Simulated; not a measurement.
Level of theory: DFT PBE, scalar-relativistic, plane waves, PAW. Settings: cutoff 420 eV, Γ-centred meshes spaced at most about 0.3 Å⁻¹, and about 0.25 Å⁻¹ or finer for metals (2π included), Gaussian smearing. No spin polarisation.

Temperature and zero-point effects are left out.

Compare these two cells of Si2F3, each relaxed at this level.

1.

```
CELL_PARAMETERS angstrom
2.50535 -1.32298 0.00000
2.50535 1.32298 0.00000
-1.21392 0.00000 10.00389
ATOMIC_POSITIONS crystal
Si 0.45343 0.45343 0.30786
Si 0.54657 0.54657 0.69214
F 0.00000 0.00000 0.50000
F 0.08168 0.08168 0.83699
F 0.91832 0.91832 0.16301
```

2.

```
CELL_PARAMETERS angstrom
4.43823 0.00000 0.00000
-2.21911 3.84362 0.00000
0.00000 0.00000 3.60154
ATOMIC_POSITIONS crystal
Si 0.33333 0.66667 0.50000
Si 0.66667 0.33333 0.50000
F 0.33333 0.66667 0.00000
F 0.66667 0.33333 0.00000
F 0.00000 0.00000 0.00000
```

Question: Which form is favoured at zero pressure, and by what margin per atom?

Answer: Cell 2 is lower, by 8 meV/atom. Cell 1 has space group C2/m (No. 12), 13.3 Å³/atom and no gap on its mesh; cell 2 has space group P6/mmm (No. 191), 12.3 Å³/atom and no gap. Counting F atoms around Si (those within 1.25 times the shortest such distance or 1.15 times the sum of covalent radii, 1.27 where that leaves under three; a plus sign parts nearer from farther groups), cell 1 has Si 2+2 and cell 2 has Si 2. In cell 1, Si has 2 F at 1.96 Å and 2 F at 2.33 Å; F on a site of symmetry 2/m is surrounded by 4 Si at 2.33 Å and 2 F at 2.65 Å; F on a site of symmetry m is surrounded by 2 Si at 1.96 Å. In cell 2, around Si lie 2 F at 1.80 Å; F on a site of symmetry -6m2 is surrounded by 2 Si at 1.80 Å and 6 F at 2.56 Å; around F on a site of symmetry 6/mmm lie 6 F at 2.56 Å (long against the sum of covalent radii). Both come from invented guesses. The lowest form computed isn't among them: it has space group R-3m (No. 166), 14.9 Å³/atom and lies 247 meV/atom below the best shown.

The k mesh leaves some 4 meV/atom of noise in the energy of each metallic cell. No dispersion correction is applied, so the spacing and binding between layers, chains or molecules are poorly described (C2/m), and this can change margins and order among such cells. In C2/m, P6/mmm an odd number of electrons in the primitive cell allows no gap without spin; a larger cell or a magnetic state could open one. A magnetic state wasn't ruled out in cells without spin, among them C2/m, P6/mmm. Cells relaxed within their symmetry can be saddle points. Some candidate types were left out of the draw beforehand, so a known form may be missing.
